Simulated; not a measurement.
# KNbO3: the cost of one run

Computed with an electronic-structure code (DFT r²SCAN, frozen-core PAW, scalar-relativistic unless said, unless a step's input says otherwise).

1 further run of the same task is left out (set aside as unsound or not needed). Runs told in other sessions of the task aren't counted.

## (1) The starting structure

Symmetry: P4mm, No. 99, tetragonal system. Conventional cell: a = 3.996 Å, b = 3.996 Å, c = 4.063 Å, α = 90.00°, β = 90.00°, γ = 90.00°. Around K (site symmetry 4mm) lie 12 O at 2.79 to 2.91 Å. Nb (site symmetry 4mm) has 6 O at 1.85 to 2.21 Å in its first shell of neighbours. O (site symmetry 4mm) is surrounded by 2 Nb at 1.85 to 2.21 Å. O (site symmetry 2mm) has 2 Nb at 2.00 Å and 4 K at 2.79 to 2.91 Å in its first shell of neighbours.

As a file:

```cif
data_structure
_symmetry_space_group_name_H-M 'P4mm'
_symmetry_Int_Tables_number 99
_cell_length_a 3.9960
_cell_length_b 3.9960
_cell_length_c 4.0630
_cell_angle_alpha 90.000
_cell_angle_beta 90.000
_cell_angle_gamma 90.000
_cell_volume 64.88
loop_
_atom_site_label
_atom_site_type_symbol
_atom_site_symmetry_multiplicity
_atom_site_Wyckoff_symbol
_atom_site_fract_x
_atom_site_fract_y
_atom_site_fract_z
_atom_site_occupancy
K1 K 1 a 0.00000 0.00000 0.01800 1
Nb1 Nb 1 b 0.50000 0.50000 0.50000 1
O1 O 1 b 0.50000 0.50000 0.04400 1
O2 O 2 c 0.50000 0.00000 0.54000 1
```

Cartesian axes are those of the input's lattice vectors. The structure goes back to a database entry.

## (2) Cell and atoms relaxed, PAW

input.yaml reads:

```yaml
crystal:
  lattice:
    - [3.996, 0.0, 0.0]
    - [0.0, 3.996, 0.0]
    - [0.0, 0.0, 4.063]
  atoms:
    - { symbol: K, position: [0.0, 0.0, 0.018] }
    - { symbol: Nb, position: [0.5, 0.5, 0.5] }
    - { symbol: O, position: [0.5, 0.5, 0.044] }
    - { symbol: O, position: [0.5, 0.0, 0.54] }
    - { symbol: O, position: [0.0, 0.5, 0.54] }
kpoints:
  mp_grid: { grid: [6, 6, 6] }
scf:
  occupations: { method: fermi_dirac, width: 0.1 }
hamiltonian:
  xc: r2scan
  pseudopotentials: { kind: paw }
relax:
  f_tol: 0.002
  max_steps: 80
  cell: {}
output:
  forces: true
  stress: true
```

Command:

```bash
$ dft run input.yaml --threads 2 --pin off --max-ram 6144MiB --backend cpu --events-out ev --progress --plain --runs-dir out
```

**Question.** How long does this run take on 2 threads of AMD EPYC 9R45 (Zen 5), shared host, and how much memory does it need?

About 16 s, with a peak of 0.54 GiB.
